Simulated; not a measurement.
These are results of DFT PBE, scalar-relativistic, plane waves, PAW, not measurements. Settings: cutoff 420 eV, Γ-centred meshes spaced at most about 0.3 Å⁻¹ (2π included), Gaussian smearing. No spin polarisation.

These are static total energies at zero pressure.

**Question.** Which of these relaxed structures of Si5As3 is the lowest in energy?
A. Space group P-31m (No. 162), trigonal, a = 6.709 Å, c = 9.141 Å. Si on a site of symmetry m has 3 Si at 2.35–2.38 Å and 1 As at 2.41 Å; around Si on a site of symmetry 3 lie 1 Si at 2.37 Å and 3 As at 2.41 Å; As has 3 Si at 2.41 Å.
B. Space group P-3m1 (No. 164), trigonal, a = 3.751 Å, c = 32.159 Å. Si on its first site is surrounded by 1 Si at 2.34 Å and 3 As at 2.42 Å; Si on its second site is surrounded by 4 Si at 2.32–2.35 Å; Si on its third site is surrounded by 4 Si at 2.32–2.35 Å; around As on its first site lie 3 Si at 2.42 Å; 4 more sites not described.

**Answer.** B. The other, A, lies 22 meV/atom higher. Counting As atoms around Si (those within 1.25 times the shortest such distance or 1.15 times the sum of covalent radii, 1.27 where that leaves under three; a plus sign parts nearer from farther groups; the shortest distance is added where it exceeds 1.18 times the sum of covalent radii; a slash parts the counts of unlike sites): B has Si 3/3+3 from 4.1 Å; A has Si 1/3. B and A both hold Si–Si nets. Both come from invented guesses.

No dispersion correction is applied, so the spacing and binding between layers, chains or molecules are poorly described (P-3m1), and this can change margins and order among such cells. Cells relaxed within their symmetry can be saddle points. Some structure types and database cells were kept out of the candidates from the start, so a known form may be missing.
